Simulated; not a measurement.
## Equation of state of lutetium, simple cubic

Computed with DFT, r2SCAN, plane waves (500 eV) with PAW, scalar-relativistic. (PAW data from PBE, frozen cores regenerated.)

The cell is scaled uniformly from the relaxed one, with fractional coordinates and shape fixed. Energies are extrapolated to zero smearing, pressures are those at the given smearing. Magnetic state: spin not included.

```json
{"V (Å³/atom)": "28.158", "E − E₀ (meV/atom)": "50.4", "P (GPa)": "4.56"}
{"V (Å³/atom)": "29.438", "E − E₀ (meV/atom)": "21.9", "P (GPa)": "2.83"}
{"V (Å³/atom)": "30.718", "E − E₀ (meV/atom)": "5.6", "P (GPa)": "1.35"}
{"V (Å³/atom)": "31.997", "E − E₀ (meV/atom)": "0.0", "P (GPa)": "0.07"}
{"V (Å³/atom)": "33.277", "E − E₀ (meV/atom)": "4.0", "P (GPa)": "-1.05"}
{"V (Å³/atom)": "34.557", "E − E₀ (meV/atom)": "16.3", "P (GPa)": "-2.01"}
{"V (Å³/atom)": "35.837", "E − E₀ (meV/atom)": "35.9", "P (GPa)": "-2.84"}
```

Q: Fit a third-order Birch-Murnaghan equation.

A: V₀ = 32.08 Å³/atom, B₀ = 30 GPa, B₀′ = 2.2.

Timing: 7 timed runs behind this (r2SCAN equation of state) took 5.8 to 11 s of wall time each (median 8.8 s), on one thread of Intel Xeon Platinum 8259CL (Skylake/Cascade Lake). The hosts were shared with other jobs. The program was a development build.
